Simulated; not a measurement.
Theory: DFT PBE, scalar-relativistic, plane waves, PAW. Settings: cutoff 420 eV, Γ-centred meshes spaced at most about 0.3 Å⁻¹, and about 0.25 Å⁻¹ or finer for metals (2π included), Gaussian smearing. No spin polarisation.

These are static total energies at zero pressure.

Two forms of B2SbP3 were relaxed alike.

1.

```
B Sb P
1.0
     4.09126    0.00000    0.00000
     0.00000    4.09126    0.00000
     0.00000    0.00000    5.44646
B Sb P
2 1 3
Direct
  0.00000 0.50000 0.00000
  0.50000 0.00000 0.00000
  0.00000 0.00000 0.50000
  0.50000 0.50000 0.00000
  0.00000 0.00000 0.00000
  0.50000 0.50000 0.50000
```

2.

```
B Sb P
1.0
     5.62890    0.00000    0.00000
    -2.81445    4.87477    0.00000
     0.00000    0.00000    2.95247
B Sb P
2 1 3
Direct
  0.66667 0.33333 0.00000
  0.33333 0.66667 0.00000
  0.00000 0.00000 0.00000
  0.50000 0.00000 0.50000
  0.50000 0.50000 0.50000
  0.00000 0.50000 0.50000
```

Problem. Which form is favoured at zero pressure, and by what margin per atom?

Solution. Cell 1 is lower, by 148 meV/atom. Cell 1 has space group P4/mmm (No. 123), 15.2 Å³/atom and no gap on its mesh; cell 2 has space group P6/mmm (No. 191), 13.5 Å³/atom and no gap. The shortest distance is 2.05 Å (B–P) in cell 1 and 2.20 Å (B–P) in cell 2. Cell 2 holds Sb–Sb chains (shortest 2.95 Å); in cell 1 the shortest Sb–Sb distance is 4.09 Å. The lower one is the more open, so pressure narrows the difference. Even the lower one lies +0.66 eV/atom against the reference forms of the elements (uncorrected), so neither is stable at this level. In cell 1, around B lie 4 P at 2.05 Å; Sb has 2 P at 2.72 Å and 4 P at 2.89 Å; P on its first site is surrounded by 4 B at 2.05 Å and 2 P at 2.72 Å; 2 more sites not described. In cell 2, around B lie 6 P at 2.20 Å, 2 B at 2.95 Å, 3 B at 3.25 Å and 3 Sb at 3.25 Å; Sb has 2 Sb at 2.95 Å, 12 P at 3.18 Å and 6 B at 3.25 Å; P has 4 B at 2.20 Å, 6 P at 2.81–2.95 Å and 4 Sb at 3.18 Å. Both come from invented guesses. The lowest form computed isn't among them: it has space group P-3m1 (No. 164), 14.5 Å³/atom and lies 255 meV/atom below the best shown.

Spin–orbit coupling, which can matter for Sb, is left out. Cells relaxed within their symmetry can be saddle points. Some structure types and database cells were kept out of the candidates from the start, so a known form may be missing.
